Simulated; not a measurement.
**Calculated with an electronic-structure code: In$_{2}$HgSe$_{4}$, settings compared**

input.yaml:

```yaml
crystal:
  lattice:
    - [0.0, 5.933774, 0.0]
    - [5.933774, 0.0, 0.0]
    - [2.966887, 2.966887, -5.582405]
  atoms:
    - { symbol: In, position: [0.75, 0.25, 0.5] }
    - { symbol: Hg, position: [0.0, 0.0, 0.0] }
    - { symbol: Se, position: [0.403, 0.413, 0.724] }
    - { symbol: Se, position: [0.587, 0.127, 0.276] }
    - { symbol: Se, position: [0.873, 0.863, 0.724] }
    - { symbol: Se, position: [0.137, 0.597, 0.276] }
    - { symbol: In, position: [0.5, 0.5, 0.0] }
  symmetry: { tolerance: 0.0003 }
kpoints:
  mp_grid: { grid: [4, 4, 4], shift: [0, 0, 0] }
magnetization:
  spin_polarized: false
scf:
  occupations: { method: fermi_dirac }
hamiltonian:
  pseudopotentials: { kind: paw }
  xc: pbe
basis:
  ecutwfc: 420
output:
  forces: true
  stress: true
  eigenvalues: true
```

Launch command:

```bash
dft run input.yaml --threads 1 --pin off --max-ram 2560MiB --backend cpu --events-out ev --progress --plain --runs-dir out
```

Origin of the cell: a known structure type with other elements, at an estimated volume, so it need not be a known compound.

The smearing width isn't typed, so it takes its default of 0.1 eV.

Output of this run (shortened):

```
Pseudopotentials: kind: paw
Pseudopotential: In, paw, valence charge 13, recommended cutoff 420 eV (normal), In.paw
Pseudopotential: Hg, paw, valence charge 20, recommended cutoff 420 eV (normal), Hg.paw
Pseudopotential: Se, paw, valence charge 16, recommended cutoff 420 eV (normal), Se.paw
Functional definition: PBE
  exchange = pbe_x(kappa = kappa, mu = beta*pi^2/3)
  correlation = pbe_c(beta = beta)
Crystal: 7 atoms, lattice volume = 196.555 Å³
Basis set: ecut = 420 eV, 3799 PW (Γ), exchange–correlation on 80×80×96 points (8 copies of the dense FFT grid, shifted against one another)
Bands: 66, of which v1, the nominal top of the filled ones, is band 55 counted from 1 (54 counted from 0)
Symmetry: 4 space group operations
Space group: I-4 (ITA 82), of the structure as read, at distance tolerance 1.7e-3 Å
[… 7 lines left out …]
Initial density: superposition of atomic densities (neutral atoms: chi_scale 0, normalization atom), corrected by the library's trained network
Functional: x = pbe(κ = 0.804, μ = 0.219515), c = pbe(β = 0.066725)
SCF iter   1: F=—  HF=-46887.814216 eV  Δρ=6.23e-4  dr2=7.33e-4  defer=4
SCF iter   2: F=—  HF=-46887.816611 eV  Δρ=3.60e-4  dr2=2.36e-4  defer=10
SCF iter   3: F=—  HF=-46887.816815 eV  Δρ=1.16e-4  dr2=3.26e-5  defer=2
SCF iter   4: F=—  HF=-46887.816879 eV  Δρ=4.06e-5  dr2=5.55e-6  defer=2
SCF iter   5: F=—  HF=-46887.816882 eV  Δρ=1.94e-5  dr2=9.85e-7  defer=2
SCF iter   6: F=-46887.816882 eV  HF=-46887.816882 eV  Δρ=5.96e-6  dr2=8.77e-8
SCF 1 converged in 6 iterations: F = -46887.816882 eV  dr2 = 8.77e-8
SCF converged after 6 iterations
Free energy (F): -46887.816882 eV
Harris-Foulkes:  -46887.816882 eV  (|F-HF|=1.43e-8)
Internal energy: -46887.815604 eV  (E = F + TS)
E sigma→0 (E₀):  -46887.816243 eV
Entropy (-TS):   -0.001279 eV (-0.183 meV/atom)
Fermi energy:    7.657723 eV
--- Per-component energies (eV) ---
  E_band       = -2179.774344
  E_kinetic    = 1571.850351
  E_local      = -16447.924662  (includes V_loc(G=0)·N_el)
  E_nonlocal   = -1574.048884
  E_hartree    = 7650.288485
  E_xc         = -1069.891986
  E_vxc        = -856.384227  (∫ρ·V_xc dr)
  E_paw        = -25901.328302  (= ΣΔE_a)
  E_vpaw       = -173.849037  (= ΣTr[D̂ρ^β])
  E_aug_tail   = -0.001376  (compensation charges beyond the density's cutoff)
  E_ewald      = -11116.759229
  E_smearing   = -0.001279  (= −TS)
  Σ components = -46887.816882   (vs F -46887.816882, Δ=0.00e0)
--- Forces (eV/Å), atoms counted from 1 ---
  atom   1  In    -0.000000    -0.000000     0.000000
  atom   2  Hg     0.000000    -0.000000     0.000000
  atom   3  Se    -0.019993    -1.756596     0.185697
  atom   4  Se    -1.756596     0.019993    -0.185697
  atom   5  Se     0.019993     1.756596     0.185697
  atom   6  Se     1.756596    -0.019993    -0.185697
  atom   7  In    -0.000000     0.000000     0.000000
  max |Σ_I F_I| component: 6.94e-18 eV/Å
--- Stress (GPa, compression-positive) ---
        7.948375      -0.000000      -0.000000
        0.000000       7.948375       0.000000
       -0.000000      -0.000000       7.763351
  P = ⅓ Tr σ = 7.8867 GPa (78.867 kbar)
```

The same input was run again with these changes:

1. `scf.n_extra_bands` default → 32; `kpoints.mp_grid.shift` [0, 0, 0] → [0.5, 0.5, 0.5]
2. `basis.ecutwfc` 420 → "400 eV"
3. `basis.ecutrho_ratio` default → 4
4. `scf.mixing` default → { algorithm: anderson, beta: 0.005, ndim: 1 }; `scf.max_iter` default → 80

```
 run        end  SCF iterations  P (GPa)  max force component (eV/Å)  moment (μB)  ΔE(σ→0) (meV/atom)
base  converged               6     7.89                       1.757            –                   0
   1  converged               6     7.88                       1.757            –               -0.61
   2  converged               6     7.89                       1.757            –                0.38
   3  converged               6     7.89                       1.757            –                0.00
   4  converged              36     7.89                       1.757            –                0.00
```

Energies are compared only where functional, datasets, charge and starting cell are the same.

Caveats of the base run: no spin-orbit coupling, though heavy elements are present.

Run 1: the k mesh keeps only part of the crystal's symmetry.
Run 2: the cutoff lies below the datasets' advice.

The base run took 13 s on 1 thread of Arm Neoverse V2, with other jobs on the host, peak memory 0.47 GiB, from the program's own first density.
